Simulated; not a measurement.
Calculated with an electronic-structure code: Na3AsS4, settings compared

Launch command:

```bash
dft run input.yaml --threads 1 --pin off --max-ram 2560MiB --backend cpu --events-out ev --progress --plain --runs-dir out
```

Input:

```yaml
crystal:
  lattice:
    - [-3.628778, 3.628778, 3.628778]
    - [3.628778, -3.628778, 3.628778]
    - [3.628778, 3.628778, -3.628778]
  atoms:
    - { symbol: As, position: [0.0, 0.0, 0.0] }
    - { symbol: S, position: [0.3804, 0.3804, 0.3804] }
    - { symbol: S, position: [0.6196, 0.0, 0.0] }
    - { symbol: S, position: [0.0, 0.0, 0.6196] }
    - { symbol: S, position: [0.0, 0.6196, 0.0] }
    - { symbol: Na, position: [0.0, 0.5, 0.5] }
    - { symbol: Na, position: [0.5, 0.0, 0.5] }
    - { symbol: Na, position: [0.5, 0.5, 0.0] }
  symmetry: { tolerance: 0.0003 }
kpoints:
  mp_grid: { grid: [4, 4, 4], shift: [0, 0, 0] }
magnetization:
  spin_polarized: false
scf:
  occupations: { method: fermi_dirac, width: 0.0985 }
hamiltonian:
  pseudopotentials: { kind: paw }
  xc: pbe
basis:
  ecutwfc: 420
output:
  forces: true
  stress: true
  eigenvalues: true
```

Origin of the cell: a known structure type with other elements, at an estimated volume, so it need not be a known compound.

Output of this run (shortened):

```
SCF iter   1: F=—  HF=-12928.972827 eV  Δρ=7.40e-4  dr2=8.94e-4
SCF iter   2: F=—  HF=-12928.971963 eV  Δρ=4.15e-4  dr2=3.49e-4
SCF iter   3: F=—  HF=-12928.972080 eV  Δρ=1.71e-4  dr2=3.63e-5
SCF iter   4: F=—  HF=-12928.972164 eV  Δρ=6.50e-5  dr2=7.05e-6
SCF iter   5: F=—  HF=-12928.972164 eV  Δρ=1.61e-5  dr2=7.84e-7
SCF iter   6: F=—  HF=-12928.972164 eV  Δρ=6.93e-6  dr2=1.23e-7
SCF iter   7: F=-12928.972164 eV  HF=-12928.972164 eV  Δρ=2.06e-6  dr2=7.02e-9
SCF 1 converged in 7 iterations: F = -12928.972164 eV  dr2 = 7.02e-9
SCF converged after 7 iterations
Free energy (F): -12928.972164 eV
Harris-Foulkes:  -12928.972164 eV  (|F-HF|=7.81e-9)
Internal energy: -12928.963095 eV  (E = F + TS)
E sigma→0 (E₀):  -12928.967629 eV
Entropy (-TS):   -0.009070 eV (-1.134 meV/atom)
Fermi energy:    3.712804 eV
--- Per-component energies (eV) ---
  E_band       = -1008.493982
  E_kinetic    = 880.899448
  E_local      = -6771.139831  (includes V_loc(G=0)·N_el)
  E_nonlocal   = -209.268020
  E_hartree    = 2787.616980
  E_xc         = -580.278104
  E_vxc        = -573.408958  (∫ρ·V_xc dr)
  E_paw        = -5027.607847  (= ΣΔE_a)
  E_vpaw       = 89.187402  (= ΣTr[D̂ρ^β])
  E_aug_tail   = -0.000108  (compensation charges beyond the density's cutoff)
  E_ewald      = -4009.185613
  E_smearing   = -0.009070  (= −TS)
  Σ components = -12928.972164   (vs F -12928.972164, Δ=0.00e0)
--- Forces (eV/Å), atoms counted from 1 ---
  atom   1  As    -0.000000     0.000000    -0.000000
  atom   2  S     -0.978065    -0.978065    -0.978065
  atom   3  S     -0.978065     0.978065     0.978065
  atom   4  S      0.978065     0.978065    -0.978065
  atom   5  S      0.978065    -0.978065     0.978065
  atom   6  Na     0.000000     0.000000    -0.000000
  atom   7  Na     0.000000     0.000000     0.000000
  atom   8  Na     0.000000    -0.000000     0.000000
  max |Σ_I F_I| component: 3.36e-16 eV/Å
--- Stress (GPa, compression-positive) ---
       -5.132185      -0.000000       0.000000
        0.000000      -5.132185      -0.000000
       -0.000000      -0.000000      -5.132185
  P = ⅓ Tr σ = -5.1322 GPa (-51.322 kbar)
```

The same input was run again with these changes:

1. `scf.n_extra_bands` default → 32
2. `kpoints.mp_grid.shift` [0, 0, 0] → [0.5, 0.5, 0.5]; `accuracy` default → medium; `crystal.symmetry` { tolerance: 0.0003 } → { detect: false }
3. `scf.occupations.method` fermi_dirac → gaussian; `scf.occupations.width` 0.0985 → 0.1
4. `crystal.symmetry` { tolerance: 0.0003 } → { detect: false }

```
 run        end  SCF iterations  P (GPa)  max force component (eV/Å)  moment (μB)  ΔE(σ→0) (meV/atom)
base  converged               7    -5.13                       0.978            –                   0
   1  converged               6    -5.13                       0.978            –                0.00
   2  converged               6    -5.14                       0.981            –               -0.02
   3  converged               6    -5.16                       0.987            –               -0.29
   4  converged               6    -5.13                       0.978            –                0.00
```

Energies are compared only where functional, datasets, charge and starting cell are the same.

Caveats of the base run: the k mesh is coarse if the cell is a metal.

Time of the base run: 6.2 s on 1 thread of AMD EPYC 7R43 64-Core Processor (Zen 3), on a shared host, peak memory 0.47 GiB, from the program's own first density.
